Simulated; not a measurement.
Input

```yaml
crystal:
  lattice:
    - [0.0, 2.9827422785, 2.9827422785]
    - [2.9827422785, 0.0, 2.9827422785]
    - [2.9827422785, 2.9827422785, 0.0]
  atoms:
    - { symbol: Al, position: [0.125, 0.125, 0.125] }
    - { symbol: Al, position: [0.875, 0.875, 0.875] }
hamiltonian:
  xc: pbe
  pseudopotentials:
    kind: paw
    paw:
      Al: "pseudopotentials/Al.paw"
basis:
  ecutwfc: 420
  fft_grid_basis: typed
kpoints:
  mp_grid: { grid: [15, 15, 15], shift: [0, 0, 0] }
magnetization:
  spin_polarized: false
scf:
  occupations: { method: fermi_dirac, width: 0.1 }
output:
  stress: true
```

and its output:

```
Engine: dft, x86_64-unknown-linux-gnu
Pseudopotentials: kind: paw
Pseudopotential: Al, paw, valence charge 3, recommended cutoff 420 eV (normal) 
Functional definition: PBE
  parameter kappa = 0.804
  parameter beta = 0.06672455060314922
  exchange = pbe_x(kappa = kappa, mu = beta*pi^2/3)
  correlation = pbe_c(beta = beta)
Crystal: 2 atoms, lattice volume = 53.073 Å³
Basis set: ecut = 420 eV, 1037 PW (Γ)
Bands: 7, of which v1, the nominal top of the filled ones, is band 3 counted from 1 (2 counted from 0)
Symmetry: 48 space group operations
Space group: Fd-3m (ITA 227), of the structure as read, at distance tolerance 3.8e-5 Å
k-points: 120 of 3375
Non-local potential: Al, projectors of the file, l = 0: 2, l = 1: 2, l = 2: 1
PAW form: soft (Blöchl's): semilocal exchange-correlation on the pseudo side does not see the compensation charge
PAW one-centre angular grid: Al, 110 points (default); XC on 64 Gauss nodes
Initial density: superposition of atomic densities (neutral atoms: chi_scale 0, normalization atom), corrected by the library's trained network
Initial wavefunctions: pseudopotential atomic-orbital guess
Functional: x = pbe(κ = 0.804, μ = 0.2195149727645171), c = pbe(β = 0.06672455060314922)
SCF iter   1: F=—  HF=-1073.523715 eV  |F-HF|=—  |Δ(HF+E_count)|=         —  Δρ=9.16e-4  dr2=3.30e-4  ethr=1.77e-3  ⟨swp⟩=5.6  Hψ=7625  notcnv=0
SCF iter   2: F=—  HF=-1073.524230 eV  |F-HF|=—  |Δ(HF+E_count)|=   5.14e-4  Δρ=5.99e-4  dr2=1.49e-4  ethr=5.49e-6  ⟨swp⟩=2.5  Hψ=2055  notcnv=0
SCF iter   3: F=—  HF=-1073.524660 eV  |F-HF|=—  |Δ(HF+E_count)|=   4.31e-4  Δρ=5.95e-5  dr2=3.69e-6  ethr=2.49e-6  ⟨swp⟩=2.0  Hψ=1192  notcnv=0
SCF iter   4: F=—  HF=-1073.524663 eV  |F-HF|=—  |Δ(HF+E_count)|=   3.02e-6  Δρ=2.79e-5  dr2=6.20e-7  ethr=6.15e-8  ⟨swp⟩=2.0  Hψ=1196  notcnv=0
iter 5 did not close the SCF: its close was put off for the readings that it lacked (scf_convergence_deferred on its scf_iter line)
SCF iter   5: F=-1073.524663 eV  HF=-1073.524663 eV  |F-HF|=8.06e-9  |Δ(HF+E_count)|=   1.31e-7  Δρ=6.41e-6  dr2=2.97e-8  ethr=1.03e-8  ⟨swp⟩=1.9  Hψ=1035  notcnv=0
SCF iter   6: F=-1073.524663 eV  HF=-1073.524663 eV  |F-HF|=4.77e-12  |Δ(HF+E_count)|=   5.26e-9  Δρ=3.39e-7  dr2=7.87e-11  ethr=4.96e-10  ⟨swp⟩=1.9  Hψ=2636  notcnv=0
SCF 1 converged in 6 iterations: F = -1073.524663 eV  dr2 = 7.87e-11
SCF converged after 6 iterations
Free energy (F): -1073.524663 eV
Harris-Foulkes:  -1073.524663 eV  (|F-HF|=4.77e-12)
Internal energy: -1073.474764 eV  (E = F + TS)
E sigma→0 (E₀):  -1073.499713 eV
Entropy (-TS):   -0.049899 eV (-24.950 meV/atom)
Fermi energy:    3.007178 eV
--- Per-component energies (eV) ---
  E_band       = -1.074443
  E_kinetic    = 40.387212
  E_local      = -13.545249  (includes V_loc(G=0)·N_el)
  E_nonlocal   = 22.558198
  E_hartree    = 5.277299
  E_xc         = -76.165135
  E_vxc        = -53.418987  (∫ρ·V_xc dr)
  E_paw        = -934.961916  (= ΣΔE_a)
  E_vpaw       = -7.610180  (= ΣTr[D̂ρ^β])
  E_aug_tail   = -0.000004  (compensation charges beyond the density's cutoff)
  E_ewald      = -117.025169
  E_smearing   = -0.049899  (= −TS)
  E_closure    = 0.000000  (closes the sum)
  Σ components = -1073.524663   (vs F -1073.524663, Δ=0.00e0)
--- Stress (GPa, compression-positive) ---
        1.706161       0.000000       0.000000
       -0.000000       1.706161      -0.000000
       -0.000000       0.000000       1.706161
  P = ⅓ Tr σ = 1.7062 GPa (17.062 kbar)
```

Timing: the PBE equation of state behind this (2 atoms in its input) took 2.6 s of wall time on one thread (processor not recorded). The program was a development build.
